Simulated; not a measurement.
**BaF2 (CdI2 type): equation of state and elastic constants**

The task here is to estimate one member of a computed series from the others.

Method: DFT PBE, scalar-relativistic, plane waves, PAW.

1 further run of the same task is left out (it didn't finish).

**Starting point**

It takes space group P-3m1 (No. 164, trigonal). Conventional cell: a = 4.203 Å, b = 4.203 Å, c = 5.454 Å, α = 90.00°, β = 90.00°, γ = 120.00°. Ba (site symmetry -3m) is surrounded by 6 F at 2.62 Å. F (site symmetry 3m) has 3 Ba at 2.62 Å as nearest neighbours.

Structure file:

```cif
data_structure
_symmetry_space_group_name_H-M 'P 1'
_symmetry_Int_Tables_number 1
_cell_length_a 4.2035
_cell_length_b 4.2035
_cell_length_c 5.4536
_cell_angle_alpha 90.000
_cell_angle_beta 90.000
_cell_angle_gamma 120.000
_cell_volume 83.45
loop_
_atom_site_label
_atom_site_type_symbol
_atom_site_fract_x
_atom_site_fract_y
_atom_site_fract_z
_atom_site_occupancy
Ba1 Ba 0.00000 0.00000 0.00000 1
F1 F 0.33333 0.66667 0.17990 1
F2 F 0.66667 0.33333 0.82010 1
```

An earlier run at PBE left this cell at 27.817 Å³/atom and -0.01 GPa (10×10×6 mesh).

Volume factors to run: 0.980, 1.020, 0.960, 1.040, 1.070, 1.100, 0.945.

Set-up of the first run:

input.yaml

```yaml
crystal:
  lattice:
    - [4.175275363, 0.0, 0.0]
    - [-2.0876376815, 3.6158945321, 0.0]
    - [0.0, 0.0, 5.4169799015]
  atoms:
    - { symbol: Ba, position: [0.0, 0.0, 0.0] }
    - { symbol: F, position: [0.3333333333, 0.6666666667, 0.1799007586] }
    - { symbol: F, position: [0.6666666667, 0.3333333333, 0.8200992414] }
basis:
  ecutwfc: 420
  ecutrho_ratio: 4
kpoints:
  mp_grid: { grid: [10, 10, 6] }
hamiltonian:
  xc: pbe
scf:
  occupations: { method: gaussian, width: 0.05 }
output:
  forces: true
  stress: true
  eigenvalues: true
relax:
  f_tol: 0.01
  max_steps: 40
  cell: { stress_tol: 0.1, fix: [volume] }
```

The run is started by

```
dft run input.yaml --threads 2 --pin off --max-ram 2662MiB --backend cpu --events-out ev --progress --plain --runs-dir out
```

Steps of the session up to this table: At 0.980 of the relaxed volume; At 1.020 of the relaxed volume; Scaling the volume by 0.960; Volume × 1.040; Scaling the volume by 1.070; At 1.100 of the relaxed volume; Volume × 0.945.

One table of the session follows, with a row left open; its other results are not shown here.

It belongs to the step «Energy and pressure against volume». 

```
volume (Å³/atom)  energy (meV/atom)  pressure (GPa)  gap (eV)
          26.287               0.55            0.14      5.81
          26.704               0.35            0.12      5.81
          27.261                  ?               ?         ?
          27.817               0.05           -0.01      5.77
          28.373               0.00           -0.02      5.75
          28.930               0.00           -0.07      5.74
          29.764               0.00           -0.04      5.75
          30.599               0.07           -0.04      5.75
```

Estimate the missing values for volume (Å³/atom) = 27.261.

Worked estimate for «energy (meV/atom)». A straight line through the neighbours (26.704, 0.35) and (27.817, 0.05) gives 0.35 + (0.05 − 0.35) × (27.261 − 26.704) / (27.817 − 26.704) = 0.20; a parabola fitted to 4 rows on both sides gives 0.16.

As computed: energy (meV/atom): 0.16; pressure (GPa): 0.09; gap (eV): 5.79. In «energy (meV/atom)» the line misses by +0.04 and the parabola by 0.00.

Wall time of the runs with 3 atoms in the input, where recorded: PBE fixed-volume relaxation (7 runs), 5.5 to 8.9 s each; PBE single point, 10 s; PBE elastic-constant run, 46 s. They ran on 2 threads of AMD EPYC 9R45 (Zen 5). The times give a sense of scale, and aren't a controlled comparison. The hosts were shared, and the program was a development build.
